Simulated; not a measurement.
Theory: DFT PBE, scalar-relativistic, plane waves, PAW. All cells share a 420 eV cutoff and Γ-centred k meshes spaced at most about 0.3 Å⁻¹ (about 0.25 or finer for metals, 2π included). No spin polarisation.

Each guess is relaxed in cell and atoms at zero pressure, on a coarse mesh first where it starts far from rest and then on a converged one. The steps can't lower the symmetry of the start, but it can rise. Energies are static (0 K, no zero-point motion).

Two unrelaxed guesses for In₄Ru:

A.

Space group F-43m (No. 216). a = 7.779 Å, b = 7.779 Å, c = 7.779 Å, α = 90.00°, β = 90.00°, γ = 90.00°
| atom | site | symmetry | x | y | z |
| --- | --- | --- | --- | --- | --- |
| In | 16e | .3m | 0.1145 | 0.3855 | 0.6145 |
| Ru | 4c | -43m | 0.2500 | 0.2500 | 0.2500 |

B.

Space group P-43m (No. 215). a = 5.013 Å, b = 5.013 Å, c = 5.013 Å, α = 90.00°, β = 90.00°, γ = 90.00°
| atom | site | symmetry | x | y | z |
| --- | --- | --- | --- | --- | --- |
| In | 4e | .3m | 0.2500 | 0.2500 | 0.2500 |
| Ru | 1a | -43m | 0.0000 | 0.0000 | 0.0000 |

Task: Which guess leads to the lower structure, and by how much?

Result: B ends lower, by 246 meV/atom. A: F-43m at 23.5 Å³/atom → F-43m at 26.2 Å³/atom; B: P-43m at 25.2 Å³/atom → P-43m at 27.8 Å³/atom. Counting all near atoms (those within 1.25 times the shortest distance at each site; a plus sign parts nearer from farther groups), the end of A has In 6+3, Ru 12 and the end of B has In 1+3, Ru 4. End of A. Conventional cell: a = 8.063 Å. Around In lie 6 In at 2.85 Å and 3 Ru at 3.34 Å; Ru is surrounded by 12 In at 3.34 Å. End of B. Conventional cell: a = 5.181 Å. In has 1 Ru at 2.57 Å; around Ru lie 4 In at 2.57 Å.

Ends held by symmetry can be saddle points. Neither end is the lowest form computed: that has space group Im-3m (No. 229) and lies 0.51 eV/atom below the better end. Even the lowest of the cells shown lies +0.49 eV/atom against the elements. Some types were kept out of the candidates beforehand, so the set may lack a known form.
